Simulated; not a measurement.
Theory: DFT PBE, scalar-relativistic, plane waves, PAW. All cells share a 420 eV cutoff and Γ-centred k meshes spaced at most about 0.3 Å⁻¹ (about 0.25 or finer for metals, 2π included). Spin is collinear.

Temperature and zero-point effects are left out.

Compare these two cells of V₃Se₄F, each relaxed at this level.

1. (parallel moments up to 1.8 μB, with smaller opposite ones on Se)

```
V Se F
1.0
     4.02181    0.00000    0.00000
    -2.01090    3.48299    0.00000
     0.00000    0.00000   10.66929
V Se F
3 4 1
Direct
  0.00000 0.00000 0.50000
  0.00000 0.00000 0.20741
  0.00000 0.00000 0.79259
  0.33333 0.66667 0.37629
  0.66667 0.33333 0.62371
  0.33333 0.66667 0.85776
  0.66667 0.33333 0.14224
  0.00000 0.00000 0.00000
```

2. (parallel moments up to 0.4 μB)

```
V Se F
1.0
     3.08733    0.00000    0.00000
     0.00000    3.08733    0.00000
     0.00000    0.00000   12.74726
V Se F
3 4 1
Direct
  0.50000 0.50000 0.24777
  0.50000 0.50000 0.75223
  0.50000 0.50000 0.50000
  0.00000 0.00000 0.86031
  0.00000 0.00000 0.13969
  0.00000 0.00000 0.38010
  0.00000 0.00000 0.61990
  0.50000 0.50000 0.00000
```

**Question.** Which would you expect to be lower, and how large is the difference?

**Answer.** Cell 1 is lower, by 210 meV/atom. Cell 1 has space group P-3m1 (No. 164), 18.7 Å³/atom and no gap on its mesh; cell 2 has space group P4/mmm (No. 123), 15.2 Å³/atom and no gap. Counting F or Se atoms around V (for each partner element, those within 1.25 times its shortest distance or 1.15 times the sum of covalent radii, where it is the nearest in units of that sum or under 1.3; a plus sign parts groups by distance over the sum of covalent radii; a slash parts the counts of unlike sites), cell 1 has V 6/3+4 and cell 2 has V 8. The lower one is the more open, so pressure narrows the difference. In cell 1, V on a site of symmetry -3m is surrounded by 6 Se at 2.67 Å and 2 V at 3.12 Å; around Se on its first site lie 3 V at 2.67 Å and 3 V at 2.94 Å; around F lie 2 V at 2.21 Å and 6 Se at 2.77 Å; 2 more sites not described. In cell 2, V on a site of symmetry 4mm is surrounded by 4 Se at 2.58 Å, 4 Se at 2.76 Å, 5 V at 3.09–3.22 Å and 1 F at 3.16 Å; Se on its first site is surrounded by 4 V at 2.58 Å, 4 F at 2.82 Å and 5 Se at 3.06–3.09 Å; F is surrounded by 8 Se at 2.82 Å, 4 F at 3.09 Å and 2 V at 3.16 Å (long against covalent radii, as for large ions); 2 more sites not described. Both come from invented guesses.

No Hubbard U is applied to the 3d shell of V. The magnetic state reached may not be the lowest. Cells relaxed within their symmetry can be saddle points. Some types were kept out of the candidates beforehand, so the set may lack a known form.
